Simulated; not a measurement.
LaP in the zincblende structure, relaxed with r2SCAN: 4 runs in a plane-wave code, each a calculation of independent-particle optics. It is cubic, F-43m (No. 216); a = 6.633 Å in the conventional setting, 36.48 Å³ an atom. Around La lie 4 P at 2.87 Å; around P lie 4 La at 2.87 Å. No spin polarisation and no zero-point or thermal motion; the cell was built from a prototype and may be hypothetical.

```yaml
crystal:
  lattice:
    - [0.00000, 3.31641, 3.31641]
    - [3.31641, 0.00000, 3.31641]
    - [3.31641, 3.31641, 0.00000]
  atoms:
    - { symbol: La, position: [0.00000, 0.00000, 0.00000] }
    - { symbol: P, position: [0.25000, 0.25000, 0.25000] }
```

On meshes this coarse, single peaks can be features of the mesh. No local fields, no excitons; the zone sum runs over the cells of the mesh, and ε∞ includes the bands left out of the spectrum. Up to four peaks are listed, those above 15 % of the tallest and inside the complete range; the four can differ from row to row. Rows marked drawn have settings drawn at random (some not listed).

```tsv
functional	k mesh	broadening (eV)	scissors (eV)	range (eV)	settings	direct gap on the mesh before scissors (eV)	ε∞ xx	ε∞ yy	ε∞ zz	complete up to (eV)	tallest peaks of mean ε₂ (eV)
PBE	6×6×6	0.1	0.00	0–13	chosen	1.55	9.10	9.10	9.10	13.0	3.35 4.40 5.50 6.45
r2SCAN	6×6×6	0.1	0.00	0–13	chosen	1.77	8.05	8.05	8.05	13.0	2.70 3.70 4.90 7.00
PBE	6×6×6	0.1	0.58 (to HSE06)	0–13	chosen	1.55	7.95	7.95	7.95	13.0	3.90 5.00 6.10 7.05
r2SCAN	4×4×4	0.15	0.30	0–20	drawn	1.74	7.53	7.53	7.53	20.0	4.00 5.15 6.30 7.30
```

The runs are scalar-relativistic, without spin-orbit coupling.

Timing: 4 timed runs behind this (inputs of 2 atoms) took 7.1 to 20 s of wall time each, on 4 threads of Arm Neoverse V2. Launch command: `dft run input.yaml --threads 4 --pin off --max-ram 3686MiB --backend cpu --events-out ev --progress --plain --runs-dir out`. The hosts were shared with other jobs. The program was a development build.
